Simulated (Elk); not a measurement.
# Eigenvalues along a path: a virtual crystal with nuclear charges 36.75, 79.00

```
cell (Å)
  3.6675 0.0000 0.0000
  0.0000 3.6675 0.0000
  0.0000 0.0000 3.6675
atom  nuclear charge  fractional position
  1  36.75  0.0000 0.0000 0.0000
  2  79.00  0.5000 0.5000 0.5000
```

This is a prototype cell at a chosen volume, and whether it is the ground state is a separate question.

Computed with Elk 11.2.3 (with local patches); functional PBE, scalar-relativistic. Settings: a Γ-centred 10×10×10 k mesh, Fermi–Dirac smearing of 0.054 eV, R·Kmax = 7.5, lmax = 8, sphere radii Z=36.75 2.40, Au 2.40 bohr, no spin polarisation. Methods: all-electron APW+lo with Dirac cores.

This run: nuclear charges 36.75 and 79.

Fractional nuclear charges stand for the mean of neighbouring elements (virtual-crystal approximation).

Spin–orbit coupling is left out of the bands (the Dirac cores keep it), which matters for the heavy atoms. Elk's basis wasn't converged run by run.

Path points, in fractions of the reciprocal vectors: Γ (0.000, 0.000, 0.000), X (0.000, 0.500, 0.000), M (0.500, 0.500, 0.000), R (0.500, 0.500, 0.500). The distance column jumps between branches of the path. Levels in eV from the Fermi level; bands 11 to 23, counted from the lowest band of the run. The gap is zero.

```
# k(1/Å) point b11 b12 b13 b14 b15 b16 b17 b18 b19 b20 b21 b22 b23
0.000 Γ -23.92 -8.20 -8.20 -8.20 -3.51 -3.00 -3.00 -1.99 -1.99 -1.99 6.56 6.56 9.41
0.171 - -23.91 -8.38 -8.20 -8.20 -3.27 -2.98 -2.91 -1.99 -1.99 -1.99 6.41 6.51 8.96
0.343 - -23.88 -8.80 -8.19 -8.19 -2.93 -2.67 -2.63 -1.97 -1.97 -1.97 5.54 6.38 8.12
0.514 - -23.85 -9.24 -8.18 -8.18 -2.86 -2.38 -1.95 -1.95 -1.95 -1.74 4.05 6.22 7.36
0.685 - -23.82 -9.55 -8.18 -8.18 -2.81 -2.16 -1.94 -1.94 -1.92 -0.66 2.48 6.08 6.84
0.857 X -23.81 -9.66 -8.18 -8.18 -2.79 -2.08 -1.93 -1.93 -1.92 0.19 1.46 6.03 6.67
1.028 - -23.80 -9.62 -8.28 -8.16 -2.76 -2.07 -2.04 -1.97 -1.96 0.11 1.76 6.24 6.54
1.199 - -23.78 -9.50 -8.54 -8.10 -2.74 -2.25 -2.07 -2.07 -2.00 -0.07 2.51 6.17 6.77
1.371 - -23.75 -9.34 -8.84 -8.03 -2.84 -2.47 -2.21 -2.20 -1.81 -0.20 3.47 5.63 7.31
1.542 - -23.73 -9.20 -9.07 -7.98 -2.99 -2.61 -2.32 -2.31 -1.62 -0.22 4.41 5.11 7.33
1.713 M -23.72 -9.15 -9.15 -7.95 -3.06 -2.66 -2.35 -2.35 -1.55 -0.19 4.88 4.88 7.11
1.915 - -23.73 -9.16 -9.10 -7.98 -2.97 -2.60 -2.33 -2.27 -1.65 -0.25 4.45 5.02 7.41
2.117 - -23.77 -9.14 -8.95 -8.05 -2.83 -2.44 -2.25 -2.07 -1.91 -0.50 4.03 5.38 7.51
2.319 - -23.82 -8.99 -8.72 -8.13 -2.77 -2.36 -2.26 -2.16 -1.92 -1.12 4.50 5.81 7.25
2.521 - -23.87 -8.71 -8.48 -8.18 -2.84 -2.62 -2.55 -2.07 -1.89 -1.80 5.72 6.19 7.23
2.723 - -23.91 -8.37 -8.28 -8.19 -3.19 -2.95 -2.89 -2.01 -1.98 -1.96 6.46 6.46 8.30
2.925 Γ -23.92 -8.20 -8.20 -8.20 -3.51 -3.00 -3.00 -1.99 -1.99 -1.99 6.56 6.56 9.41
3.137 - -23.90 -8.35 -8.26 -8.26 -3.16 -2.91 -2.91 -2.00 -2.00 -1.94 6.47 6.47 8.08
3.349 - -23.86 -8.63 -8.40 -8.40 -2.70 -2.70 -2.48 -2.04 -2.04 -1.74 6.25 6.25 6.54
3.560 - -23.80 -8.81 -8.60 -8.60 -2.45 -2.45 -2.25 -2.04 -2.04 -1.25 5.66 5.66 6.06
3.772 - -23.74 -8.89 -8.79 -8.79 -2.37 -2.22 -2.22 -1.98 -1.98 -0.68 4.61 4.61 6.48
3.984 - -23.68 -8.96 -8.96 -8.96 -2.35 -2.05 -2.05 -1.82 -1.82 -0.08 3.52 3.52 5.98
4.196 - -23.64 -9.08 -9.08 -9.06 -2.07 -1.93 -1.93 -1.62 -1.62 0.74 2.69 2.69 4.04
4.408 R -23.63 -9.12 -9.12 -9.12 -1.89 -1.89 -1.89 -1.52 -1.52 1.85 2.37 2.37 2.37
4.610 - -23.64 -9.12 -9.06 -9.04 -2.03 -1.97 -1.90 -1.66 -1.57 0.80 2.64 2.67 3.96
4.812 - -23.68 -9.17 -8.90 -8.85 -2.30 -2.19 -1.99 -1.92 -1.69 0.14 3.15 3.43 6.11
5.014 - -23.72 -9.28 -8.67 -8.61 -2.45 -2.32 -2.32 -1.94 -1.81 -0.09 3.27 4.44 8.03
5.216 - -23.77 -9.45 -8.43 -8.38 -2.58 -2.37 -2.24 -1.94 -1.92 -0.07 2.68 5.49 7.14
5.418 - -23.80 -9.60 -8.25 -8.23 -2.74 -2.11 -2.09 -1.96 -1.93 0.09 1.85 6.32 6.33
5.620 X -23.81 -9.66 -8.18 -8.18 -2.79 -2.08 -1.93 -1.93 -1.92 0.19 1.46 6.03 6.67
6.831 R -23.63 -9.12 -9.12 -9.12 -1.89 -1.89 -1.89 -1.52 -1.52 1.85 2.37 2.37 2.37
7.045 - -23.64 -9.12 -9.12 -8.97 -1.98 -1.98 -1.98 -1.75 -1.53 0.76 2.69 2.69 4.09
7.259 - -23.68 -9.13 -9.13 -8.59 -2.33 -2.22 -2.16 -2.16 -1.54 0.12 3.49 3.49 6.49
7.474 - -23.71 -9.14 -9.14 -8.15 -2.85 -2.52 -2.30 -2.30 -1.54 -0.12 4.42 4.42 7.56
7.688 M -23.72 -9.15 -9.15 -7.95 -3.06 -2.66 -2.35 -2.35 -1.55 -0.19 4.88 4.88 7.11
```

Run time: the Elk run behind this (2 atoms in its input) took 37 s of wall time on one thread of Arm Neoverse V1. Command: `OMP_NUM_THREADS=1 elk`. The host was shared with other jobs, which can slow a run.
